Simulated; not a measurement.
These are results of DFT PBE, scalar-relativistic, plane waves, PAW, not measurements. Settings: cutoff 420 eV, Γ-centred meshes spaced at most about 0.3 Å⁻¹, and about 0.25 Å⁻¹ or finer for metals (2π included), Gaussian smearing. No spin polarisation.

All energies are static (0 K, no zero-point motion).

Two relaxed structures of GeSb4Se:

A. Space group P-6m2 (No. 187), hexagonal, a = 6.036 Å, c = 5.470 Å. Ge has 3 Sb at 3.49 Å and 3 Se at 3.49 Å; Sb on a site of symmetry -6m2 is surrounded by 6 Sb at 3.26 Å, 3 Ge at 3.49 Å and 3 Se at 3.49 Å; around Sb on a site of symmetry mm2 lie 4 Sb at 2.97–3.07 Å, 2 Se at 3.23 Å and 2 Sb at 3.26 Å; Se has 6 Sb at 3.23 Å, 3 Ge at 3.49 Å and 3 Sb at 3.49 Å.

B. Space group P4/mmm (No. 123), tetragonal, a = 4.431 Å, c = 8.968 Å. Ge is surrounded by 8 Sb at 3.09 Å; around Sb lie 2 Ge at 3.09 Å, 4 Sb at 3.13 Å and 2 Se at 3.22 Å; Se has 8 Sb at 3.22 Å.

Question: Which is lower in energy, and by how much?

Answer: B is lower, by 231 meV/atom. A has space group P-6m2 (No. 187), 28.8 Å³/atom and no gap on its mesh; B has space group P4/mmm (No. 123), 29.3 Å³/atom and no gap. Counting Ge or Sb atoms around Se (for each partner element, those within 1.25 times its shortest distance or 1.15 times the sum of covalent radii, where it is the nearest in units of that sum or under 1.3; the shortest distance is added where it is long for a bond), A has Se 9 from 3.2 Å and B has Se 8 from 3.2 Å. A holds Sb–Sb nets (shortest 2.97 Å); in B the shortest Sb–Sb distance is 3.13 Å, near bonding range too. Even the lower one lies +0.28 eV/atom against the reference forms of the elements (uncorrected), so neither is stable at this level. Both come from invented guesses. The lowest form computed isn't among them: it has space group P6/mmm (No. 191), 25.5 Å³/atom and lies 46 meV/atom below the best shown.

Spin–orbit coupling, which can matter for Sb, is left out. Cells relaxed within their symmetry can be saddle points. Some types were kept out of the candidates beforehand, so the set may lack a known form.
